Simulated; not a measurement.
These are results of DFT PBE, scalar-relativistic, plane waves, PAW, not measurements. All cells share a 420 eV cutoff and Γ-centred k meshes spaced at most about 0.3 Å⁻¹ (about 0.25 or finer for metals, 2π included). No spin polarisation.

Temperature and zero-point effects are left out.

Question: Order these relaxed structures of Hf2ZrGe2 by energy, lowest first, with the energy over the lowest of them.
A.

Space group Immm (No. 71). a = 4.041 Å, b = 6.053 Å, c = 7.981 Å, α = 90.00°, β = 90.00°, γ = 90.00°
```json
{"atom": "Zr", "site": "2a", "symmetry": "mmm", "x": "0.0000", "y": "0.0000", "z": "0.0000"}
{"atom": "Hf", "site": "4j", "symmetry": "mm2", "x": "0.0000", "y": "0.5000", "z": "0.2057"}
{"atom": "Ge", "site": "4h", "symmetry": "m2m", "x": "0.5000", "y": "0.2910", "z": "0.0000"}
```

B.

Space group P4/mbm (No. 127). a = 7.207 Å, b = 7.207 Å, c = 3.700 Å, α = 90.00°, β = 90.00°, γ = 90.00°
```json
{"atom": "Zr", "site": "2a", "symmetry": "4/m..", "x": "0.0000", "y": "0.0000", "z": "0.0000"}
{"atom": "Hf", "site": "4h", "symmetry": "m.2m", "x": "0.1708", "y": "0.6708", "z": "0.5000"}
{"atom": "Ge", "site": "4g", "symmetry": "m.2m", "x": "0.3701", "y": "0.8701", "z": "0.0000"}
```

C.

Space group Cmmm (No. 65). a = 10.163 Å, b = 10.173 Å, c = 3.717 Å, α = 90.00°, β = 90.00°, γ = 90.00°
```csv
atom,site,symmetry,x,y,z
Zr,4j,m2m,0.5000,0.1701,0.5000
Hf,4e,..2/m,0.2500,0.2500,0.0000
Hf,4h,2mm,0.8301,0.0000,0.5000
Ge,4i,m2m,0.5000,0.6301,0.0000
Ge,4g,2mm,0.6318,0.0000,0.0000
```

Answer: C (0 meV/atom), B (22 meV/atom), A (235 meV/atom). Counting Ge atoms around Hf and Zr (those within 1.25 times the shortest such distance or 1.15 times the sum of covalent radii; a slash parts the counts of unlike sites): C has Hf 4/6, Zr 6; B has Hf 6, Zr 4; A has Hf 6, Zr 4. A holds Ge–Ge pairs (shortest 2.53 Å) (bonds between like non-metal atoms; other contacts aren't counted). All come from invented guesses.

The k mesh leaves some 4 meV/atom of noise in the energy of each metallic cell. Spin–orbit coupling, which can matter for Hf, is left out. Cells relaxed within their symmetry can be saddle points. Some candidate types were left out of the draw beforehand, so a known form may be missing.
